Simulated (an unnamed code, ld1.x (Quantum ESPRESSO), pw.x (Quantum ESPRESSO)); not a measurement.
# antimony: does the TM potential hold in the solid?

Sb (Z = 51), norm-conserving Troullier–Martins (Kleinman–Bylander form), made with ld1.x (Quantum ESPRESSO) 7.5 (PBE, scalar-relativistic). Core [Kr], reference 4d10 5s2 5p3. Waves: 5s (bound): rc 2.12 bohr; 5p (bound): rc 2.16 bohr; 4d (bound): rc 1.60 bohr. Local part: all-electron potential smoothed inside 2.16 bohr (lloc = -1). Core correction: none.

Crystal test: bcc Sb in pw.x 7.5, no spin, 12³ k-points, Fermi–Dirac smearing 0.01 Ry, cutoffs 170/680 Ry. The reference is all-electron LAPW (unnamed code) with the same functional, mesh and smearing; V0 and B0 come from Birch–Murnaghan fits to the pressures at five volumes. Errors are pseudo minus all-electron; Δ is the rms difference of the E(V) curves that follow from these fits, minima aligned, over ±6 % about the mean V0. Mesh and smearing are coarse, so the numbers serve the comparison and aren't converged zero-temperature values; the lattice is a test structure that the element need not adopt.

All-electron: a0 = 3.792 Å (V0 = 27.25 Å³/atom), B0 = 60.7 GPa.

Task: How far does the potential miss the all-electron equation of state?

Result: mean pressure error (GPa): +0.81; a0 (Å): 3.808; a0 error (%): +0.43; B0 error (%): +0.3; Δ (meV/atom): 4.7.

```csv
V (Å³/atom),P all-electron (GPa),P pseudo (GPa)
25.918,3.42,4.43
26.600,1.55,2.46
27.282,-0.06,0.74
27.964,-1.47,-0.76
28.646,-2.70,-2.07
```

Task: At the middle volume, how do free energy and pressure move when the wave cutoff is lowered (ecutrho kept at four times it)?

Result:

```csv
cutoff (Ry),shift of F (meV/atom),shift of P (GPa)
76,+368.4,-19.89
102,+37.2,+0.02
136,+10.5,-0.26
```

Input at the middle volume:

```
&control
  calculation='scf', prefix='x', pseudo_dir='./', outdir='./tmp', tstress=.true., disk_io='none'
/
&system
  ibrav=0, nat=1, ntyp=1, ecutwfc=170, ecutrho=680, nbnd=15,
  occupations='smearing', smearing='fd', degauss=0.01
/
&electrons
  conv_thr=1e-09, mixing_beta=0.4, electron_maxstep=70
/
ATOMIC_SPECIES
Sb 1.0 Sb.UPF
CELL_PARAMETERS angstrom
  -1.89643839 1.89643839 1.89643839
  1.89643839 -1.89643839 1.89643839
  1.89643839 1.89643839 -1.89643839
ATOMIC_POSITIONS crystal
Sb 0.0000 0.0000 0.0000
K_POINTS automatic
12 12 12 0 0 0
```

```bash
pw.x < Sb.scf.in > Sb.scf.out
```

Lines of the output:

```
Message from routine setup:
     using ibrav=0 with symmetry is DISCOURAGED, use correct ibrav instead
     lattice parameter (alat)  =       6.2072  a.u.
     unit-cell volume          =     184.1081 (a.u.)^3
     number of electrons       =        15.00
     number of Kohn-Sham states=           15
     kinetic-energy cutoff     =     170.0000  Ry
     charge density cutoff     =     680.0000  Ry
     scf convergence threshold =      1.0E-09
     Exchange-correlation= PBE
     number of k points=    72  Fermi-Dirac smearing, width (Ry)=  0.0100
     iteration #  1     ecut=   170.00 Ry     beta= 0.40
     total energy              =    -160.53861187 Ry
     estimated scf accuracy    <       0.00210943 Ry
     iteration #  2     ecut=   170.00 Ry     beta= 0.40
     total energy              =    -160.53863906 Ry
     estimated scf accuracy    <       0.00050653 Ry
     iteration #  3     ecut=   170.00 Ry     beta= 0.40
     total energy              =    -160.53868601 Ry
     estimated scf accuracy    <       0.00002975 Ry
     iteration #  4     ecut=   170.00 Ry     beta= 0.40
     total energy              =    -160.53868799 Ry
     estimated scf accuracy    <       0.00000029 Ry
     iteration #  5     ecut=   170.00 Ry     beta= 0.40
     total energy              =    -160.53868801 Ry
     estimated scf accuracy    <       0.00000007 Ry
     iteration #  6     ecut=   170.00 Ry     beta= 0.40
     the Fermi energy is    11.7903 ev
!    total energy              =    -160.53868802 Ry
     estimated scf accuracy    <          5.1E-11 Ry
     smearing contrib. (-TS)   =      -0.00235052 Ry
     The total energy is F=E-TS. E is the sum of the following terms:
     one-electron contribution =     -69.35916005 Ry
     hartree contribution      =      41.36972095 Ry
     xc contribution           =     -18.30515219 Ry
     ewald contribution        =    -114.24174621 Ry
     convergence has been achieved in   6 iterations
          total   stress  (Ry/bohr**3)                   (kbar)     P=        7.36
     Message from routine punch:
     Nothing written, as per user request (disk_io='none')
```

The run at the middle volume (72 k-points, 6 iterations) took about 3.6 min on one core of a shared host (Neoverse-N1, 64 threads, 124 GiB, load 61).
